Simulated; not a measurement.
Theory: DFT PBE, scalar-relativistic, plane waves, PAW. Settings: cutoff 420 eV, Γ-centred meshes spaced at most about 0.3 Å⁻¹, and about 0.25 Å⁻¹ or finer for metals (2π included), Gaussian smearing. No spin polarisation.

All energies are static (0 K, no zero-point motion).

Compare these two cells of Mg2Zn3Te5, each relaxed at this level.

A.

Space group R-3m:H (No. 166). a = 4.133 Å, b = 4.133 Å, c = 50.970 Å, α = 90.00°, β = 90.00°, γ = 120.00°
```
atom  site  symmetry       x       y       z
  Mg    6c        3m  0.0000  0.0000  0.7010
  Zn    6c        3m  0.3333  0.6667  0.7683
  Zn    3b       -3m  0.6667  0.3333  0.8333
  Te    6c        3m  0.6667  0.3333  0.7359
  Te    3a       -3m  0.0000  0.0000  0.0000
  Te    6c        3m  0.3333  0.6667  0.8659
```

B.

Space group R3m:H (No. 160). a = 4.453 Å, b = 4.453 Å, c = 54.911 Å, α = 90.00°, β = 90.00°, γ = 120.00°
```
atom  site  symmetry       x       y       z
  Mg    3a        3m  0.3333  0.6667  0.0646
  Mg    3a        3m  0.6667  0.3333  0.1348
  Zn    3a        3m  0.6667  0.3333  0.3309
  Zn    3a        3m  0.0000  0.0000  0.2024
  Zn    3a        3m  0.3333  0.6667  0.2667
  Te    3a        3m  0.3333  0.6667  0.0133
  Te    3a        3m  0.6667  0.3333  0.0836
  Te    3a        3m  0.0000  0.0000  0.1536
  Te    3a        3m  0.3333  0.6667  0.2179
  Te    3a        3m  0.6667  0.3333  0.2822
```

Question: Which form is favoured at zero pressure, and by what margin per atom?

Answer: B is lower, by 211 meV/atom. A has Mg and Zn ordered on rock salt sites, space group R-3m (No. 166), 25.1 Å³/atom and no gap on its mesh; B has Mg and Zn ordered on zinc blende sites, space group R3m (No. 160), 31.4 Å³/atom and a gap of 1.27 eV. Counting Te atoms around Mg and Zn (those within 1.25 times the shortest such distance or 1.15 times the sum of covalent radii, 1.27 where that leaves under three), A has Mg 6, Zn 6 and B has Mg 4, Zn 4. The lower one is the more open, so pressure narrows the difference. In A, around Mg lie 6 Te at 2.96–2.98 Å; Zn on a site of symmetry 3m is surrounded by 6 Te at 2.90 Å; around Te on a site of symmetry 3m lie 3 Zn at 2.90 Å and 3 Mg at 2.98 Å; 3 more sites not described. In B, around Mg on its first site lie 4 Te at 2.77–2.82 Å; around Zn on its first site lie 4 Te at 2.67–2.71 Å; around Te on its first site lie 3 Zn at 2.71 Å and 1 Mg at 2.82 Å; 7 more sites not described. Both come from invented guesses. Shaken at random and relaxed again, B came back.

Spin–orbit coupling, which can matter for Te, is left out. Kohn–Sham gaps at this level usually fall short of measured ones. The missing spin–orbit coupling can work the other way here. Cells without such a test can be saddle points.
